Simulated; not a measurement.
PtI2, one cell by several methods

```xyz
3
Lattice="4.1428 0.0000 0.0000 -2.0714 3.5878 0.0000 0.0000 0.0000 6.0201" Properties=species:S:1:pos:R:3 pbc="T T T"
Pt    0.0000    0.0000    0.0000
I     0.0000    2.3919    1.5011
I     2.0714    1.1959    4.5191
```

Atoms are numbered in the order listed.

The cell was built from the CdI2 type and relaxed in the same program, and has space group P-3m1; it needn't be a known or the stable phase.

Spin–orbit coupling is left out, though it moves levels of the heavy atoms by tenths of an eV or more.

All numbers are computed: DFT, PBE, PAW with the program's default frozen-core files, scalar-relativistic; DFT, PBE, all-electron LAPW, scalar-relativistic.

For PAW: a Γ-centred 10×10×6 k mesh, Fermi–Dirac smearing of 0.05 eV, cutoff 420 eV, no spin polarisation. LAPW targets a basis error of 0.5 meV/atom. The runs share mesh, smearing and spin set-up. Plane-wave (PAW) pressures include the program's estimate of the Pulay term.

Stress and pressure are positive in compression.

Levels count from the Fermi level.

PAW results:

```
                      quantity     PAW
                pressure (GPa)    0.02
highest filled level at Γ (eV)  -1.185
  lowest empty level at Γ (eV)   0.156
highest filled level at L (eV)  -0.115
  lowest empty level at L (eV)   0.215
highest filled level at A (eV)  -2.107
  lowest empty level at A (eV)   0.571
```

Question: What does all-electron LAPW give for the same quantities?

Answer: 
```json
{"quantity": "pressure (GPa)", "LAPW": "0.02"}
{"quantity": "highest filled level at Γ (eV)", "LAPW": "-1.187"}
{"quantity": "lowest empty level at Γ (eV)", "LAPW": "0.157"}
{"quantity": "highest filled level at L (eV)", "LAPW": "-0.115"}
{"quantity": "lowest empty level at L (eV)", "LAPW": "0.215"}
{"quantity": "highest filled level at A (eV)", "LAPW": "-2.109"}
{"quantity": "lowest empty level at A (eV)", "LAPW": "0.571"}
```

Run times: of two timed runs behind this (inputs of 3 atoms), the shorter took 53 s of wall time and the longer 3.2 min, on one thread (processor not recorded). Launch command: `dft run input.yaml --threads 1 --pin off --max-ram 3072MiB --backend cpu --events-out ev --progress --plain --runs-dir out`. The program was a development build.
